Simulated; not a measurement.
**Structures of Ba$_{3}$Mo: which is lowest?**

Plane-wave DFT with scalar-relativistic PAW potentials, cutoff 420 eV, Γ-centred meshes chosen by cell and gap, Gaussian smearing with energies taken to zero width. Every cell was relaxed (cell and atoms) in a run of its own, within the symmetry of its start. Functional: PBE.

Relaxed structures (starts from databases or built by putting these elements on another compound's sites):
A. Pm-3m, 4 atoms in the computed cell, a = 5.326 Å; sites (symmetry × multiplicity) Ba 4/mm.m × 3, Mo m-3m × 1; start: built
B. Pm-3n, 8 atoms in the computed cell, a = 6.726 Å; sites (symmetry × multiplicity) Ba -4m.2 × 6, Mo m-3. × 2; start: built

Question: Rank them by energy. Could pressure change the order?

Answer:
```tsv
structure	group	E − E(lowest) (meV/atom)	V (Å³/atom)	gap on mesh (eV)
A	Pm-3m	0.0	37.78	0.00
B	Pm-3n	62	38.03	0.00
```

A is lowest, 62 meV/atom under B. The lowest is also the densest of these, so pressure wouldn't bring one of the others in at first order. Other structures may lie lower than all of these, and vibrations aren't counted.

Spin-orbit coupling is left out, which matters for the bands of heavy elements.

Of two timed runs behind this (PBE cell relaxation; inputs of 4 to 8 atoms), the shorter took 44 s of wall time and the longer 50 s, on one thread of Arm Neoverse V2. Launch command: `dft run input.yaml --threads 1 --pin off --max-ram 2560MiB --backend cpu --events-out ev --progress --plain --runs-dir out`. The hosts were shared with other jobs. The program was a development build.
